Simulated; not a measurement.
TaF3 and its competing phases

The calculation used an electronic-structure code, DFT PBE, scalar-relativistic, plane waves, PAW. All cells share a 420 eV cutoff and Γ-centred k meshes spaced at most about 0.3 Å⁻¹ (about 0.25 or finer for metals, 2π included). Spin is collinear in cells that carry moments; the others ran without spin or lost their moments.

The zero of energy is the elements' standard structures at the same level (F₂ as a molecule); no fitted shifts are applied.

All energies are static (0 K, no zero-point motion). Weakly bound directions are ill-defined at this level, which has no dispersion term (TaF5 C2/m). These runs have no spin–orbit coupling, which can matter for Ta. The magnetic state reached may not be the lowest.

The competitors are the elements and 2 reference phases of this chemical system (from databases or known types: TaF3, TaF5), relaxed at the same level; other known phases may be missing.

The candidate was reached from: random cell.

```cif
data_structure
_symmetry_space_group_name_H-M 'Pm-3m'
_symmetry_Int_Tables_number 221
_cell_length_a 4.1646
_cell_length_b 4.1646
_cell_length_c 4.1646
_cell_angle_alpha 90.000
_cell_angle_beta 90.000
_cell_angle_gamma 90.000
_cell_volume 72.23
loop_
_atom_site_label
_atom_site_type_symbol
_atom_site_symmetry_multiplicity
_atom_site_Wyckoff_symbol
_atom_site_fract_x
_atom_site_fract_y
_atom_site_fract_z
_atom_site_occupancy
Ta1 Ta 1 b 0.50000 0.50000 0.50000 1
F1 F 3 c 0.00000 0.50000 0.50000 1
```

Task: Is it stable, and against what?

Result: Not stable. Its formation energy is -2.423 eV/atom. The lowest competing mixture at this composition is this:

```
phase    space group             source  share of atoms  ΔE_f (eV/atom)
   Ta              -            element          0.1000         -0.0011
 TaF5  C2/m (No. 12)  Materials Project          0.9000          -3.235
```

The lowest database cell of Ta (-0.0011) lies slightly below the reference, hence the non-zero entry.

The mixture lies at -2.912 eV/atom, and the candidate lies 0.49 eV/atom above it. The guess has relaxed into a known cell: it matches a COD cell. A listed cell this far over the hull points to a high-pressure or hypothetical entry, or to an error of the functional. It has the ReO3 type. It carries parallel moments up to 0.9 μB.
